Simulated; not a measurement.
# Li2S (antifluorite): gap against strain (uniaxial along z, other directions held)

Li2S in the antifluorite structure, relaxed with r2SCAN in a PAW code, then strained (uniaxial along z, other directions held; changes of length per length, axes as in the cell below) with the atoms relaxed again within the symmetry that is left. It is cubic, Fm-3m (No. 225); conventional cell a = 5.691 Å, 15.36 Å³ an atom. Around S lie 8 Li at 2.46 Å; around Li lie 4 S at 2.46 Å. No spin polarisation and no zero-point or thermal motion.

```yaml
crystal:
  lattice:
    - [0.00000, 2.84529, 2.84529]
    - [2.84529, 0.00000, 2.84529]
    - [2.84529, 2.84529, 0.00000]
  atoms:
    - { symbol: S, position: [0.00000, 0.00000, 0.00000] }
    - { symbol: Li, position: [0.25000, 0.25000, 0.25000] }
    - { symbol: Li, position: [0.75000, 0.75000, 0.75000] }
```

Gaps are the least over each mesh (PBE 8×8×8, r2SCAN 8×8×8, HSE06 6×6×6 when unstrained) and the special points, which keep their unstrained names; stress is the change from the unstrained cell, compression positive.

| strain (%) | gap, PBE (eV) | gap, r2SCAN (eV) | gap, HSE06 (eV) | edges, HSE06 | stress along the strain, r2SCAN (GPa) | energy rise, r2SCAN (meV/atom) |
| --- | --- | --- | --- | --- | --- | --- |
| -1.5 | 3.304 | 3.787 | 4.249 | Γ → X | +1.35 | 1.0 |
| -0.34 | 3.370 | 3.854 | 4.316 | Γ → X | +0.30 | 0.0 |
| 0.0 | 3.389 | 3.874 | 4.335 | Γ → X | 0.00 | 0.0 |
| +4.0 | 3.314 | 3.795 | 4.256 | Γ → X | -3.34 | 6.5 |

Between zero and the nearest strains the slope of the HSE06 gap against strain is +0.057 eV per percent for negative and -0.020 for positive strain; it falls either way, as happens when edge states split or other valleys take over.

The meshes of the hybrids are coarse, so their gaps aren't converged to the digits shown.

Wall time of the runs with 3 atoms in the input: PBE single point (4 runs), 0.57 to 1.5 s each; r2SCAN single point (4 runs), 1.2 to 3.2 s each; HSE06 single point (4 runs), 16 to 51 s each. They ran on 2 to 4 threads of Arm Neoverse V1 or Arm Neoverse V2 (where recorded). This isn't a like-for-like benchmark. Some hosts were shared, so the times are rough. The program was a development build.
